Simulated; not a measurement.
# TiPbO3: response at fixed volumes, part 3 of 3

Aim: for TiPbO3, find the volume at zero pressure and compute its response at set volumes.

DFT r2SCAN, scalar-relativistic, plane waves, PAW. The steps go on from the part before. The cell was made up by rule, so the compound may not exist in this form.

### 8 Elastic constants at 1.000 V0

input.yaml

```yaml
crystal:
  lattice:
    - [3.9355, 0.0, 0.0]
    - [0.0, 3.9355, 0.0]
    - [0.0, 0.0, 3.9355]
  atoms:
    - { symbol: Pb, position: [0.0, 0.0, 0.0] }
    - { symbol: Ti, position: [0.5, 0.5, 0.5] }
    - { symbol: O, position: [0.5, 0.5, 0.0] }
    - { symbol: O, position: [0.5, 0.0, 0.5] }
    - { symbol: O, position: [0.0, 0.5, 0.5] }
basis:
  ecutwfc: 500
kpoints:
  mp_grid: { grid: [8, 8, 8] }
hamiltonian:
  xc: r2scan
scf:
  occupations: { method: fixed }
output:
  forces: true
  stress: true
  eigenvalues: true
elastic:
  mode: relaxed_ion
  stencil: two_point
```

Launch:

```bash
> dft run input.yaml --threads 2 --pin off --max-ram 7168MiB --backend cpu --events-out ev --progress --plain --runs-dir out
```

The program printed:

```text
Warning: RAYON_NUM_THREADS=2 ignored (pool sized by the plan → 2); use --threads N
Engine: dft, aarch64-unknown-linux-gnu
Pseudopotentials: kind: paw
Pseudopotential: Pb, paw, valence charge 14, recommended cutoff 500 eV (meta_gga), Pb.paw
Pseudopotential: Ti, paw, valence charge 12, recommended cutoff 500 eV (meta_gga), Ti.paw
Pseudopotential: O, paw, valence charge 6, recommended cutoff 500 eV (meta_gga), O.paw
Functional definition: r2SCAN
  parameter k0 = 0.174
  parameter k1 = 0.065
  parameter a1 = 4.9479
  exchange = r2scan_x(k0 = k0, k1 = k1, a1 = a1)
  correlation = r2scan_c
Crystal: 5 atoms, lattice volume = 60.954 Å³
Basis set: ecut = 500 eV, 1551 PW (Γ), exchange–correlation on 120×120×120 points (64 copies of the dense FFT grid, shifted against one another)
Bands: 27, of which v1, the nominal top of the filled ones, is band 22 counted from 1 (21 counted from 0)
Symmetry: 48 space group operations
Space group: Pm-3m (ITA 221), of the structure as read, at distance tolerance 3.9e-5 Å
k-points: 35 of 512
Non-local potential: Pb, projectors of the file, l = 0: 2, l = 1: 2, l = 2: 2, l = 3: 2
Non-local potential: Ti, projectors of the file, l = 0: 3, l = 1: 2, l = 2: 3, l = 3: 1
Non-local potential: O, projectors of the file, l = 0: 2, l = 1: 2, l = 2: 1
PAW form: soft (Blöchl's): semilocal exchange-correlation on the pseudo side does not see the compensation charge
PAW frozen core: Pb, regenerated for the run's functional (the file was generated under x = pbe(κ = 0.804, μ = 0.2195149727645171), c = pbe(β = 0.06672455060314922))
PAW frozen core: Ti, regenerated for the run's functional (the file was generated under x = pbe(κ = 0.804, μ = 0.2195149727645171), c = pbe(β = 0.06672455060314922))
PAW frozen core: O, regenerated for the run's functional (the file was generated under x = pbe(κ = 0.804, μ = 0.2195149727645171), c = pbe(β = 0.06672455060314922))
PAW one-centre angular grid: Pb, 590 points (default); XC on 160 Gauss nodes
PAW one-centre angular grid: Ti, 590 points (default); XC on 160 Gauss nodes
PAW one-centre angular grid: O, 302 points (default); XC on 160 Gauss nodes
Initial density: superposition of atomic densities (neutral atoms: chi_scale 0, normalization atom), corrected by the library's trained network
Initial wavefunctions: pseudopotential atomic-orbital guess
Functional: x = r2scan, c = r2scan; τ floored in thin density (d = 2e-4 eV/Å³)
SCF iter   1: F=—  HF=-16135.724908 eV  |F-HF|=—  |Δ(HF+E_count)|=         —  Δρ=2.11e-2  dr2=3.21e-1  dr2_τ=2.28e-1  ethr=1.77e-3  ⟨swp⟩=4.2  Hψ=3853  notcnv=0  defer=88
preconditioner: auto → Resta (q_TF=auto, 2.584 Å⁻¹)  ε∞=5.4  [insulator: Δε(μ)=2.377 eV  Ē_g=13.612 eV  n_scr=18 (ndim 8)  ℏωp=28.5 eV  f_vac=0.000  ε∞_Penn≈5.4]
SCF iter   2: F=—  HF=-16135.765817 eV  |F-HF|=—  |Δ(HF+E_count)|=   4.09e-2  Δρ=9.49e-3  dr2=2.78e-2  dr2_τ=1.54e-2  ethr=7.30e-4  ⟨swp⟩=2.9  Hψ=2109  notcnv=0  defer=65
SCF iter   3: F=—  HF=-16135.762997 eV  |F-HF|=—  |Δ(HF+E_count)|=   2.82e-3  Δρ=3.57e-3  dr2=4.53e-3  dr2_τ=3.51e-4  ethr=6.32e-5  ⟨swp⟩=2.0  Hψ=1466  notcnv=0  defer=85
SCF iter   4: F=—  HF=-16135.762777 eV  |F-HF|=—  |Δ(HF+E_count)|=   2.20e-4  Δρ=1.30e-3  dr2=5.81e-4  dr2_τ=1.12e-4  ethr=1.03e-5  ⟨swp⟩=2.2  Hψ=1367  notcnv=0  defer=96
SCF iter   5: F=—  HF=-16135.762730 eV  |F-HF|=—  |Δ(HF+E_count)|=   4.67e-5  Δρ=1.92e-4  dr2=1.78e-5  dr2_τ=1.99e-6  ethr=1.32e-6  ⟨swp⟩=2.0  Hψ=1329  notcnv=0  defer=97
SCF iter   6: F=—  HF=-16135.762735 eV  |F-HF|=—  |Δ(HF+E_count)|=   4.38e-6  Δρ=5.34e-5  dr2=1.76e-6  dr2_τ=1.23e-7  ethr=4.05e-8  ⟨swp⟩=2.3  Hψ=1600  notcnv=0  defer=47
SCF iter   7: F=—  HF=-16135.762734 eV  |F-HF|=—  |Δ(HF+E_count)|=   2.68e-7  Δρ=1.69e-5  dr2=1.86e-7  dr2_τ=1.05e-8  ethr=4.00e-9  ⟨swp⟩=2.1  Hψ=1675  notcnv=0  defer=40
SCF iter   8: F=—  HF=-16135.762734 eV  |F-HF|=—  |Δ(HF+E_count)|=   8.97e-9  Δρ=6.30e-6  dr2=2.61e-8  dr2_τ=9.07e-10  ethr=4.22e-10  ⟨swp⟩=1.9  Hψ=981  notcnv=0  defer=40
SCF iter   9: F=—  HF=-16135.762734 eV  |F-HF|=—  |Δ(HF+E_count)|=   3.44e-9  Δρ=3.45e-7  dr2=5.26e-11  dr2_τ=1.07e-11  ethr=5.92e-11  ⟨swp⟩=2.1  Hψ=1235  notcnv=0  defer=40
SCF iter  10: F=—  HF=-16135.762734 eV  |F-HF|=—  |Δ(HF+E_count)|=  2.55e-11  Δρ=7.82e-8  dr2=4.05e-12  dr2_τ=2.97e-13  ethr=1.20e-13 (applied; sched 1.00e-12)  ⟨swp⟩=2.1  Hψ=1521  notcnv=0  defer=40
SCF iter  11: F=-16135.762734 eV  HF=-16135.762734 eV  |F-HF|=3.64e-12  |Δ(HF+E_count)|=  9.09e-12  Δρ=9.55e-9  dr2=7.66e-14  dr2_τ=3.28e-15  ethr=1.00e-12  ⟨swp⟩=9.6  Hψ=5183  notcnv=0
SCF 1 converged in 11 iterations: F = -16135.762734 eV  dr2 = 7.66e-14
Initial density: handed on by an earlier stage of this run
Initial wavefunctions: those handed on with the density
iter 1 solved again at ethr=1.00e-12 eV; its pass at ethr=3.10e-3 eV (dr2=4.28e-14 eV) is discarded
SCF iter   1: F=—  HF=-16135.762734 eV  |F-HF|=—  |Δ(HF+E_count)|=         —  Δρ=9.51e-9  dr2=7.69e-14  dr2_τ=3.46e-15  ethr=1.00e-12  ⟨swp⟩=2.0  Hψ=3967  notcnv=0
preconditioner: auto → Resta (q_TF=auto, 2.584 Å⁻¹)  ε∞=5.6  [insulator: Δε(μ)=1.920 eV  Ē_g=13.259 eV  n_scr=18 (ndim 8)  ℏωp=28.5 eV  f_vac=0.000  ε∞_Penn≈5.6]
SCF iter   2: F=-16135.762734 eV  HF=-16135.762734 eV  |F-HF|=5.46e-12  |Δ(HF+E_count)|=  1.09e-11  Δρ=6.32e-9  dr2=2.53e-14  dr2_τ=1.26e-15  ethr=1.00e-12  ⟨swp⟩=6.0  Hψ=3748  notcnv=0
SCF 2 converged in 2 iterations: F = -16135.762734 eV  dr2 = 2.53e-14
Crystal: 5 atoms, lattice volume = 60.832 Å³
Symmetry: 16 space group operations
k-points: 75 of 512
iter 1 solved again at ethr=1.51e-7 eV; its pass at ethr=3.10e-3 eV (dr2=6.62e-5 eV) is discarded
SCF iter   1: F=—  HF=-16135.762329 eV  |F-HF|=—  |Δ(HF+E_count)|=         —  Δρ=3.76e-4  dr2=7.04e-5  dr2_τ=2.28e-4  ethr=1.51e-7  ⟨swp⟩=2.3  Hψ=8862  notcnv=0  defer=208
preconditioner: auto → Resta (q_TF=auto, 2.585 Å⁻¹)  ε∞=5.6  [insulator: Δε(μ)=1.907 eV  Ē_g=13.275 eV  n_scr=18 (ndim 8)  ℏωp=28.6 eV  f_vac=0.000  ε∞_Penn≈5.6]
SCF iter   2: F=—  HF=-16135.762547 eV  |F-HF|=—  |Δ(HF+E_count)|=   2.17e-4  Δρ=1.67e-4  dr2=1.28e-5  dr2_τ=1.48e-6  ethr=1.51e-7  ⟨swp⟩=2.0  Hψ=3458  notcnv=0  defer=139
SCF iter   3: F=—  HF=-16135.762537 eV  |F-HF|=—  |Δ(HF+E_count)|=   9.46e-6  Δρ=7.35e-5  dr2=2.61e-6  dr2_τ=2.83e-7  ethr=2.90e-8  ⟨swp⟩=2.1  Hψ=2593  notcnv=0  defer=94
SCF iter   4: F=—  HF=-16135.762542 eV  |F-HF|=—  |Δ(HF+E_count)|=   4.81e-6  Δρ=2.03e-5  dr2=1.85e-7  dr2_τ=2.51e-8  ethr=5.93e-9  ⟨swp⟩=2.0  Hψ=3160  notcnv=0  defer=81
SCF iter   5: F=—  HF=-16135.762542 eV  |F-HF|=—  |Δ(HF+E_count)|=   6.89e-8  Δρ=9.34e-6  dr2=3.90e-8  dr2_τ=5.60e-9  ethr=4.20e-10  ⟨swp⟩=2.0  Hψ=3271  notcnv=0  defer=81
SCF iter   6: F=—  HF=-16135.762542 eV  |F-HF|=—  |Δ(HF+E_count)|=   3.42e-9  Δρ=4.85e-6  dr2=1.16e-8  dr2_τ=1.32e-9  ethr=8.86e-11  ⟨swp⟩=2.0  Hψ=3198  notcnv=0  defer=81
SCF iter   7: F=—  HF=-16135.762542 eV  |F-HF|=—  |Δ(HF+E_count)|=  5.31e-10  Δρ=1.23e-6  dr2=5.50e-10  dr2_τ=7.49e-11  ethr=2.64e-11  ⟨swp⟩=2.1  Hψ=2937  notcnv=0  defer=81
SCF iter   8: F=—  HF=-16135.762542 eV  |F-HF|=—  |Δ(HF+E_count)|=  1.71e-10  Δρ=2.60e-7  dr2=3.54e-11  dr2_τ=1.60e-12  ethr=1.25e-12  ⟨swp⟩=2.0  Hψ=3137  notcnv=0  defer=81
SCF iter   9: F=—  HF=-16135.762542 eV  |F-HF|=—  |Δ(HF+E_count)|=  2.36e-11  Δρ=3.64e-8  dr2=6.97e-13  dr2_τ=5.17e-14  ethr=8.04e-14 (applied; sched 1.00e-12)  ⟨swp⟩=2.0  Hψ=2747  notcnv=0  defer=81
SCF iter  10: F=-16135.762542 eV  HF=-16135.762542 eV  |F-HF|=7.28e-12  |Δ(HF+E_count)|=  9.09e-12  Δρ=8.60e-9  dr2=4.46e-14  dr2_τ=3.08e-15  ethr=1.00e-12  ⟨swp⟩=5.5  Hψ=7704  notcnv=0
SCF 3 converged in 10 iterations: F = -16135.762542 eV  dr2 = 4.46e-14
Crystal: 5 atoms, lattice volume = 61.076 Å³
iter 1 solved again at ethr=5.75e-11 eV; its pass at ethr=3.10e-3 eV (dr2=2.53e-8 eV) is discarded
SCF iter   1: F=—  HF=-16135.762438 eV  |F-HF|=—  |Δ(HF+E_count)|=         —  Δρ=3.63e-5  dr2=2.51e-8  dr2_τ=9.22e-9  ethr=5.75e-11  ⟨swp⟩=2.5  Hψ=8895  notcnv=0  defer=86
preconditioner: auto → Resta (q_TF=auto, 2.583 Å⁻¹)  ε∞=5.6  [insulator: Δε(μ)=1.917 eV  Ē_g=13.248 eV  n_scr=18 (ndim 8)  ℏωp=28.5 eV  f_vac=0.000  ε∞_Penn≈5.6]
SCF iter   2: F=—  HF=-16135.762442 eV  |F-HF|=—  |Δ(HF+E_count)|=   3.85e-6  Δρ=1.83e-5  dr2=4.54e-9  dr2_τ=1.03e-7  ethr=5.70e-11  ⟨swp⟩=2.0  Hψ=3293  notcnv=0  defer=86
SCF iter   3: F=—  HF=-16135.762443 eV  |F-HF|=—  |Δ(HF+E_count)|=   1.05e-6  Δρ=5.46e-6  dr2=7.72e-10  dr2_τ=9.04e-9  ethr=1.03e-11  ⟨swp⟩=2.0  Hψ=3295  notcnv=0  defer=86
SCF iter   4: F=—  HF=-16135.762443 eV  |F-HF|=—  |Δ(HF+E_count)|=   1.01e-7  Δρ=5.44e-7  dr2=3.57e-11  dr2_τ=6.85e-11  ethr=1.75e-12  ⟨swp⟩=2.0  Hψ=3297  notcnv=0  defer=86
SCF iter   5: F=—  HF=-16135.762443 eV  |F-HF|=—  |Δ(HF+E_count)|=  8.86e-10  Δρ=1.97e-7  dr2=1.72e-11  dr2_τ=2.88e-12  ethr=8.12e-14 (applied; sched 1.00e-12)  ⟨swp⟩=2.1  Hψ=3309  notcnv=0  defer=86
SCF iter   6: F=—  HF=-16135.762443 eV  |F-HF|=—  |Δ(HF+E_count)|=  7.28e-12  Δρ=6.03e-8  dr2=1.07e-12  dr2_τ=1.66e-13  ethr=3.90e-14 (applied; sched 1.00e-12)  ⟨swp⟩=2.0  Hψ=2918  notcnv=0  defer=86
SCF iter   7: F=-16135.762443 eV  HF=-16135.762443 eV  |F-HF|=1.27e-11  |Δ(HF+E_count)|=  5.46e-12  Δρ=1.10e-8  dr2=4.90e-14  dr2_τ=6.49e-15  ethr=1.00e-12  ⟨swp⟩=3.8  Hψ=8225  notcnv=0
SCF 4 converged in 7 iterations: F = -16135.762443 eV  dr2 = 4.90e-14
Symmetry: 8 space group operations
k-points: 105 of 512
iter 1 solved again at ethr=4.80e-9 eV; its pass at ethr=3.10e-3 eV (dr2=2.11e-6 eV) is discarded
SCF iter   1: F=—  HF=-16135.762601 eV  |F-HF|=—  |Δ(HF+E_count)|=         —  Δρ=1.13e-4  dr2=3.20e-6  dr2_τ=4.85e-5  ethr=4.80e-9  ⟨swp⟩=3.7  Hψ=14327  notcnv=0  defer=308
preconditioner: auto → Resta (q_TF=auto, 2.584 Å⁻¹)  ε∞=5.6  [insulator: Δε(μ)=1.918 eV  Ē_g=13.263 eV  n_scr=18 (ndim 8)  ℏωp=28.5 eV  f_vac=0.000  ε∞_Penn≈5.6]
SCF iter   2: F=—  HF=-16135.762649 eV  |F-HF|=—  |Δ(HF+E_count)|=   4.81e-5  Δρ=5.66e-5  dr2=9.88e-7  dr2_τ=1.98e-7  ethr=4.80e-9  ⟨swp⟩=2.8  Hψ=5292  notcnv=0  defer=310
SCF iter   3: F=—  HF=-16135.762650 eV  |F-HF|=—  |Δ(HF+E_count)|=   8.57e-7  Δρ=1.62e-5  dr2=8.71e-8  dr2_τ=1.00e-8  ethr=2.24e-9  ⟨swp⟩=2.6  Hψ=4415  notcnv=0  defer=311
SCF iter   4: F=—  HF=-16135.762650 eV  |F-HF|=—  |Δ(HF+E_count)|=   7.88e-8  Δρ=7.56e-6  dr2=1.29e-8  dr2_τ=1.69e-9  ethr=1.98e-10  ⟨swp⟩=2.8  Hψ=5017  notcnv=0  defer=311
SCF iter   5: F=—  HF=-16135.762650 eV  |F-HF|=—  |Δ(HF+E_count)|=   1.74e-8  Δρ=4.29e-6  dr2=8.78e-9  dr2_τ=9.18e-10  ethr=2.92e-11  ⟨swp⟩=2.0  Hψ=4563  notcnv=0  defer=310
SCF iter   6: F=—  HF=-16135.762650 eV  |F-HF|=—  |Δ(HF+E_count)|=  1.18e-10  Δρ=9.78e-7  dr2=3.89e-10  dr2_τ=3.24e-11  ethr=1.99e-11  ⟨swp⟩=2.2  Hψ=3918  notcnv=0  defer=310
SCF iter   7: F=—  HF=-16135.762650 eV  |F-HF|=—  |Δ(HF+E_count)|=  3.33e-10  Δρ=3.40e-7  dr2=4.35e-11  dr2_τ=5.34e-12  ethr=8.84e-13 (applied; sched 1.00e-12)  ⟨swp⟩=2.0  Hψ=4023  notcnv=0  defer=310
SCF iter   8: F=—  HF=-16135.762650 eV  |F-HF|=—  |Δ(HF+E_count)|=  4.18e-11  Δρ=1.44e-7  dr2=1.00e-11  dr2_τ=1.30e-12  ethr=9.89e-14 (applied; sched 1.00e-12)  ⟨swp⟩=2.0  Hψ=4564  notcnv=0  defer=310
SCF iter   9: F=—  HF=-16135.762650 eV  |F-HF|=—  |Δ(HF+E_count)|=  3.64e-12  Δρ=2.79e-8  dr2=4.02e-13  dr2_τ=2.31e-14  ethr=2.28e-14 (applied; sched 1.00e-12)  ⟨swp⟩=2.0  Hψ=4509  notcnv=0  defer=310
SCF iter  10: F=-16135.762650 eV  HF=-16135.762650 eV  |F-HF|=1.27e-11  |Δ(HF+E_count)|=  1.82e-12  Δρ=4.06e-9  dr2=6.27e-15  dr2_τ=9.05e-16  ethr=1.00e-12  ⟨swp⟩=5.2  Hψ=10266  notcnv=0
SCF 5 converged in 10 iterations: F = -16135.762650 eV  dr2 = 6.27e-15
iter 1 solved again at ethr=1.76e-11 eV; its pass at ethr=3.10e-3 eV (dr2=7.73e-9 eV) is discarded
SCF iter   1: F=—  HF=-16135.762647 eV  |F-HF|=—  |Δ(HF+E_count)|=         —  Δρ=2.58e-5  dr2=7.67e-9  dr2_τ=6.15e-10  ethr=1.76e-11  ⟨swp⟩=2.6  Hψ=12223  notcnv=0  defer=136
preconditioner: auto → Resta (q_TF=auto, 2.584 Å⁻¹)  ε∞=5.6  [insulator: Δε(μ)=1.918 eV  Ē_g=13.261 eV  n_scr=18 (ndim 8)  ℏωp=28.5 eV  f_vac=0.000  ε∞_Penn≈5.6]
SCF iter   2: F=—  HF=-16135.762649 eV  |F-HF|=—  |Δ(HF+E_count)|=   1.87e-6  Δρ=1.30e-5  dr2=1.82e-9  dr2_τ=5.01e-8  ethr=1.74e-11  ⟨swp⟩=2.0  Hψ=4620  notcnv=0  defer=136
SCF iter   3: F=—  HF=-16135.762650 eV  |F-HF|=—  |Δ(HF+E_count)|=   5.58e-7  Δρ=1.01e-6  dr2=2.40e-10  dr2_τ=2.01e-10  ethr=4.14e-12  ⟨swp⟩=2.0  Hψ=4888  notcnv=0  defer=136
SCF iter   4: F=—  HF=-16135.762650 eV  |F-HF|=—  |Δ(HF+E_count)|=   1.83e-9  Δρ=2.27e-7  dr2=1.55e-11  dr2_τ=4.53e-12  ethr=5.45e-13 (applied; sched 1.00e-12)  ⟨swp⟩=2.0  Hψ=4596  notcnv=0  defer=136
SCF iter   5: F=—  HF=-16135.762650 eV  |F-HF|=—  |Δ(HF+E_count)|=  5.46e-11  Δρ=1.14e-7  dr2=7.81e-12  dr2_τ=8.40e-13  ethr=3.52e-14 (applied; sched 1.00e-12)  ⟨swp⟩=2.0  Hψ=4914  notcnv=0  defer=136
SCF iter   6: F=—  HF=-16135.762650 eV  |F-HF|=—  |Δ(HF+E_count)|=  1.09e-11  Δρ=3.57e-8  dr2=5.15e-13  dr2_τ=9.82e-14  ethr=1.77e-14 (applied; sched 1.00e-12)  ⟨swp⟩=2.0  Hψ=4323  notcnv=0  defer=136
SCF iter   7: F=-16135.762650 eV  HF=-16135.762650 eV  |F-HF|=1.82e-12  |Δ(HF+E_count)|=  1.82e-12  Δρ=8.80e-9  dr2=4.01e-14  dr2_τ=8.06e-15  ethr=1.00e-12  ⟨swp⟩=5.5  Hψ=10663  notcnv=0
SCF 6 converged in 7 iterations: F = -16135.762650 eV  dr2 = 4.01e-14
SCF converged after 2 iterations
Free energy (F): -16135.762734 eV
Harris-Foulkes:  -16135.762734 eV  (|F-HF|=5.46e-12)
Internal energy: -16135.762734 eV  (E = F + TS)
E sigma→0 (E₀):  -16135.762734 eV
Fermi energy:    10.667136 eV
--- Per-component energies (eV) ---
  E_band       = -188.595449
  E_kinetic    = 1088.164485
  E_local      = -2548.451655  (includes V_loc(G=0)·N_el)
  E_nonlocal   = 494.291719
  E_hartree    = 979.038649
  E_xc         = -525.831941
  E_vxc        = -600.112189  (∫ρ·V_xc dr)
  E_paw        = -11962.087911  (= ΣΔE_a)
  E_vpaw       = -620.395373  (= ΣTr[D̂ρ^β])
  E_aug_tail   = 0.003208  (compensation charges beyond the density's cutoff)
  E_vtau       = 39.827059  (kinetic-family band-sum trace: ∫τ·v_τ [+ j·A + Jᵃ·Aᵃ] dr)
  E_ewald      = -3661.505510
  E_core_change = 0.616223  (= ΣΔE_core)
  E_smearing   = -0.000000  (= −TS)
  E_closure    = -0.000000  (closes the sum)
  Σ components = -16135.762734   (vs F -16135.762734, Δ=0.00e0)
--- Forces (eV/Å), atoms counted from 1 ---
  atom   1  Pb     0.00000000     0.00000000     0.00000000
  atom   2  Ti     0.00000000    -0.00000000     0.00000000
  atom   3  O      0.00000000    -0.00000000     0.00000000
  atom   4  O      0.00000000    -0.00000000    -0.00000000
  atom   5  O      0.00000000    -0.00000000    -0.00000000
  max |Σ_I F_I| component: 5.05e-29 eV/Å
--- Stress (GPa, compression-positive) ---
       -0.066864      -0.000000       0.000000
        0.000000      -0.066864       0.000000
        0.000000       0.000000      -0.066864
  P = ⅓ Tr σ = -0.0669 GPa (-0.669 kbar)
--- Band table (eV; the first three rows and the last of 35) ---
  k-point 0: bands = ["-48.5557", "-23.7194", "-23.7194", "-23.7194", "-8.4285", "-7.3271", "-7.3271", "-5.4902", "-5.4902", "-5.4902", "-5.4050", "-5.4050", "4.7634", "6.6231", "6.6231", "6.6231", "9.0159", "9.0159", "9.0159", "9.5516", "9.5516", "9.5516", "12.5870", "12.5870", "12.5870", "14.7151", "14.7151"]
  k-point 1: bands = ["-48.5555", "-23.7298", "-23.7190", "-23.7190", "-8.3567", "-7.3061", "-7.2973", "-5.4968", "-5.4968", "-5.4897", "-5.4304", "-5.3996", "4.4129", "6.6871", "6.6871", "6.8708", "8.8730", "8.8730", "8.9821", "9.2834", "9.4931", "9.4931", "12.5878", "12.8743", "12.8743", "14.7155", "15.1875"]
  k-point 2: bands = ["-48.5551", "-23.7547", "-23.7182", "-23.7182", "-8.1798", "-7.2531", "-7.2231", "-5.5126", "-5.5126", "-5.4941", "-5.4885", "-5.3871", "3.8556", "6.7253", "6.8667", "6.8667", "8.4634", "8.4634", "8.9028", "9.3879", "9.4868", "9.4868", "12.5897", "13.4851", "13.4851", "14.7164", "15.9135"]
  k-point 34: bands = ["-48.5521", "-23.7835", "-23.7835", "-23.7835", "-7.1228", "-7.1228", "-7.1228", "-5.4486", "-5.4486", "-5.1855", "-5.1855", "-5.1855", "5.0194", "5.0819", "5.0819", "5.0819", "5.5479", "5.9965", "5.9965", "10.1850", "10.1850", "10.1850", "14.6181", "14.6181", "14.6181", "17.9499", "17.9499"]
--- Elastic constants: 2 strain directions × 2 members + reference (group order 48) ---
  dense FFT box of the reference and of every strained cell: 30×30×30
  strains applied: 11, 23; error gains: componentwise 1.00 (the most a stress slope's error grows in a printed constant), spectral 1.73 (1 for all six strains in a standard setting)
  C = ∂σ_k/∂η_j (tension-positive GPa; Voigt order 11 22 33 23 13 12):
       319.450    129.024    129.024     -0.000     -0.000     -0.000
       129.024    319.450    129.024     -0.000     -0.000     -0.000
       129.024    129.024    319.450     -0.000     -0.000     -0.000
         0.000      0.000     -0.000    108.520      0.000     -0.000
         0.000      0.000     -0.000      0.000    108.520      0.000
        -0.000      0.000      0.000      0.000     -0.000    108.520
  reference stress σ⁰ (GPa):      0.067      0.067      0.067     -0.000     -0.000      0.000
  C* (energy form; C + prestress term) asymmetry max|C*_kj − C*_jk| = 2.842e-14 GPa — a small one proves nothing (zero by symmetry where the batch's group is 432, −43m or m−3m); a large one is finite-difference/SCF noise where every solve meets its electron count
  moduli (Voigt/Reuss/Hill, GPa): K = 192.50/192.50/192.50   G = 103.20/102.77/102.99   E = 262.20   ν = 0.273
  mechanically stable: yes (min eigenvalue of sym C = 108.52 GPa)
  strain η (Voigt 11):  stress-route row diagonal C_11 = 319.45 GPa, energy-path curvature d²(F+E_count+ΔE)/dδ²/Ω₀ = 319.42 GPa
         δ    σ_11 (GPa)             F (eV)   n_scf  n_hpsi   n_pw
    -2.000e-3      -0.5789      -16135.7625419      10   42753   1568   relax 0 steps, max|allowed force component| 3.91e-29 eV/Å
     2.000e-3       0.6989      -16135.7624432       7   34934   1580   relax 0 steps, max|allowed force component| 1.15e-28 eV/Å
  strain η (Voigt 23):  stress-route row diagonal C_44 = 108.52 GPa, energy-path curvature d²(F+E_count+ΔE)/dδ²/Ω₀ = 108.51 GPa
         δ    σ_23 (GPa)             F (eV)   n_scf  n_hpsi   n_pw
    -2.000e-3      -0.2170      -16135.7626498      10   63236   1568   relax 0 steps, max|allowed force component| 5.52e-30 eV/Å
     2.000e-3       0.2170      -16135.7626498       7   48553   1568   relax 0 steps, max|allowed force component| 3.31e-30 eV/Å
```

Wall time 40 s (2 threads of Arm Neoverse V2, shared host); peak memory 0.62 GiB.

What follows for a polycrystal (Hill averages; density 8.256 g/cm³):

| quantity | value |
| --- | --- |
| bulk modulus B | 192.5 GPa |
| shear modulus G | 103.0 GPa |
| B/G | 1.87 |
| universal anisotropy index | 0.02 |
| sound speeds v_l, v_t | 6320, 3532 m/s |
| Debye temperature Θ | 509 K |

Young's modulus by Cartesian direction:

| direction | E (GPa) |
| --- | --- |
| (1, 0, 0) | 245 |
| (0, 1, 0) | 245 |
| (0, 0, 1) | 245 |
| (1, 1, 0) | 266 |
| (1, 0, 1) | 266 |
| (0, 1, 1) | 266 |
| (1, 1, 1) | 274 |

### 9 Summary of results

What follows sums up all 3 parts.

| quantity | value |
| --- | --- |
| reference volume V0, last point of the coarse search | 12.19 Å³/atom at 0.0 GPa |
| pressure, gap at 1.000 V0 | -0.1 GPa, 1.92 eV |
| optical modes at Γ (without the LO field) | 172i to 485 cm⁻¹ |
| ε∞, principal values | 7.59 |
| mean Born charges | Pb +3.87, Ti +7.09, O -3.65 e |
| C11, C12, C44 (relaxed-ion) | 319, 129, 109 GPa |
| B, G, E (Hill) (relaxed-ion) | 192, 103, 262 GPa |
| Poisson ratio (relaxed-ion) | 0.27 |
| Debye temperature | 509 K |
| step 6, run with dr2_threshold 1.0e-09, accuracy medium (against step 5) | 0.0 meV/atom |

The structure is unstable at the zone centre: 3 of 12 optical modes are imaginary (lowest 172i cm⁻¹). ε∞ is 7.59; with unstable modes no static constant is defined. It is stable against strain: the least eigenvalue of C is 109 GPa. B/G = 1.87 lies over 1.75, which by Pugh's rule of thumb suggests ductile behaviour (a rule drawn from metals; insulators like this are brittle in practice); the elastic response is close to isotropic. As the same cell has imaginary modes at Γ, these constants belong to a saddle point held by symmetry, not to a minimum. These runs have no spin-orbit coupling; with Pb it would split and shift bands.

These are semilocal Kohn-Sham gaps, which aren't the measured quantity. Such gaps usually fall short of the measured ones; spin-orbit coupling, left out here, narrows gaps with Pb, so the two errors partly cancel.
